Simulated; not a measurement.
Structure: Al3GaSb4, ordered on the zincblende lattice (I-42m) with 8 atoms a cell, at its r2SCAN minimum. It is tetragonal, I-42m (No. 121); a = 6.167 Å, c = 12.334 Å in the conventional setting, 29.32 Å³ an atom. Around Al lie 4 Sb at 2.67 Å; around Sb lie 1 Ga at 2.66 Å and 3 Al at 2.67–2.68 Å; around Al lie 4 Sb at 2.68 Å; around Ga lie 4 Sb at 2.66 Å.

```xyz
8
Lattice="-3.0837 3.0837 6.1671 3.0837 -3.0837 6.1671 3.0837 3.0837 -6.1671" Properties=species:S:1:pos:R:3 pbc="T T T"
Al    0.0000    3.0837    3.0836
Sb    1.5477   -1.5477    4.6286
Al    0.0000    0.0000    6.1671
Sb    1.5477    1.5477    7.7057
Al    3.0837    0.0000    3.0836
Sb   -1.5477    1.5477    4.6286
Ga    0.0000    0.0000    0.0000
Sb    1.5360    1.5360    1.5385
```

4 runs of the program on this cell differ in the functional (and in the settings that go with it). Levels are in eV from each run's valence top; v1 is the last filled band, c1 the first empty one.

Run A, mean stress -0.1 GPa (compression positive):

| point | v4 | v3 | v2 | v1 | c1 | c2 |
| --- | --- | --- | --- | --- | --- | --- |
| Γ | -2.45 | 0.00 | 0.00 | 0.00 | 1.64 | 1.79 |
| X | -1.05 | -1.03 | -1.01 | -1.01 | 1.43 | 1.91 |
| P | -1.10 | -1.06 | -1.05 | -1.05 | 2.17 | 2.76 |
| N | -2.10 | -2.09 | -1.20 | -1.13 | 2.98 | 3.32 |

Run B, mean stress -0.3 GPa (compression positive):

| point | v4 | v3 | v2 | v1 | c1 | c2 |
| --- | --- | --- | --- | --- | --- | --- |
| Γ | -2.51 | 0.00 | 0.00 | 0.00 | 2.24 | 2.41 |
| X | -1.08 | -1.06 | -1.04 | -1.04 | 2.02 | 2.51 |
| P | -1.14 | -1.10 | -1.08 | -1.08 | 2.78 | 3.39 |
| N | -2.16 | -2.16 | -1.24 | -1.16 | 3.62 | 3.96 |

Run C, mean stress +1.4 GPa (compression positive):

| point | v4 | v3 | v2 | v1 | c1 | c2 |
| --- | --- | --- | --- | --- | --- | --- |
| Γ | -2.24 | 0.00 | 0.00 | 0.00 | 0.96 | 1.27 |
| X | -0.96 | -0.95 | -0.93 | -0.93 | 0.81 | 1.29 |
| P | -1.01 | -0.97 | -0.97 | -0.97 | 1.53 | 2.11 |
| N | -1.94 | -1.94 | -1.11 | -1.06 | 2.32 | 2.69 |

Run D, mean stress 0.0 GPa (compression positive):

| point | v4 | v3 | v2 | v1 | c1 | c2 |
| --- | --- | --- | --- | --- | --- | --- |
| Γ | -2.35 | 0.00 | 0.00 | 0.00 | 1.35 | 1.53 |
| X | -1.00 | -1.00 | -0.98 | -0.98 | 1.13 | 1.67 |
| P | -1.06 | -1.02 | -1.02 | -1.02 | 1.82 | 2.48 |
| N | -2.02 | -2.02 | -1.16 | -1.10 | 2.59 | 2.98 |

**Question.** Match the runs to PBE, r2SCAN, HSE06, PBE0.

**Answer.** A is HSE06, B is PBE0, C is PBE, D is r2SCAN. In order of the gap: PBE 0.81, r2SCAN 1.13, HSE06 1.43, PBE0 2.02 eV.

The calculation is spin-unpolarised, and the structure need not be a phase that has been made.

No spin-orbit coupling is included; it can move band edges with weight on the heavy atoms by tenths of an eV.

The stress of a hybrid is loosely converged in these runs.

Wall-clock times with 8 atoms in the input: r2SCAN single point, 23 s; PBE band structure, 23 s; PBE relaxation, 29 s; r2SCAN relaxation, 81 s; HSE06 single point, 4.5 min; PBE0 single point, 4.6 min. They ran on 4 threads of Arm Neoverse V1. Launch command: `dft run input.yaml --threads 4 --pin off --max-ram 6451MiB --backend cpu --events-out ev --progress --plain --runs-dir out`. Each time covers all that its run computed. The hosts were shared, so the times are rough. The program was a development build.
